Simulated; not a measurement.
All numbers below come from an electronic-structure code, DFT PBE, scalar-relativistic, plane waves, PAW. Settings: cutoff 420 eV, Γ-centred meshes spaced at most about 0.3 Å⁻¹ (2π included), Gaussian smearing. No spin polarisation.

Temperature and zero-point effects are left out.

Question: Order these relaxed structures of SiPbS₃ by energy, lowest first, with the energy over the lowest of them.
A.

```cif
data_structure
_symmetry_space_group_name_H-M 'R-3c:H'
_symmetry_Int_Tables_number 167
_cell_length_a 6.7118
_cell_length_b 6.7118
_cell_length_c 15.4434
_cell_angle_alpha 90.000
_cell_angle_beta 90.000
_cell_angle_gamma 120.000
_cell_volume 602.49
loop_
_atom_site_label
_atom_site_type_symbol
_atom_site_symmetry_multiplicity
_atom_site_Wyckoff_symbol
_atom_site_fract_x
_atom_site_fract_y
_atom_site_fract_z
_atom_site_occupancy
Si1 Si 6 b 0.00000 0.00000 0.00000 1
Pb1 Pb 6 a 0.33333 0.66667 0.91667 1
S1 S 18 e 0.42894 0.00000 0.25000 1
```

B.

```cif
data_structure
_symmetry_space_group_name_H-M 'Pm'
_symmetry_Int_Tables_number 6
_cell_length_a 5.9204
_cell_length_b 3.6779
_cell_length_c 6.3217
_cell_angle_alpha 90.000
_cell_angle_beta 96.624
_cell_angle_gamma 90.000
_cell_volume 136.74
loop_
_atom_site_label
_atom_site_type_symbol
_atom_site_symmetry_multiplicity
_atom_site_Wyckoff_symbol
_atom_site_fract_x
_atom_site_fract_y
_atom_site_fract_z
_atom_site_occupancy
Si1 Si 1 b 0.22210 0.50000 0.76105 1
Pb1 Pb 1 a 0.66165 0.00000 0.54171 1
S1 S 1 b 0.89386 0.50000 0.84983 1
S2 S 1 b 0.27126 0.50000 0.44013 1
S3 S 1 a 0.41113 0.00000 0.90728 1
```

Answer: B (0 meV/atom), A (273 meV/atom). Forms: B Pm; A R-3c. Counting S atoms around Pb and Si (those within 1.25 times the shortest such distance or 1.15 times the sum of covalent radii, 1.27 where that leaves under three; a plus sign parts nearer from farther groups): B has Si 2+2, Pb 5; A has Si 6, Pb 3+6. Origin: A, invented; B, invented, then shaken at random and relaxed again.

No dispersion correction is applied, so the spacing and binding between layers, chains or molecules are poorly described (Pm), and this can change margins and order among such cells. Spin–orbit coupling, which can matter for Pb, is left out. Cells relaxed within their symmetry can be saddle points. Some candidate types were left out of the draw beforehand, so a known form may be missing.
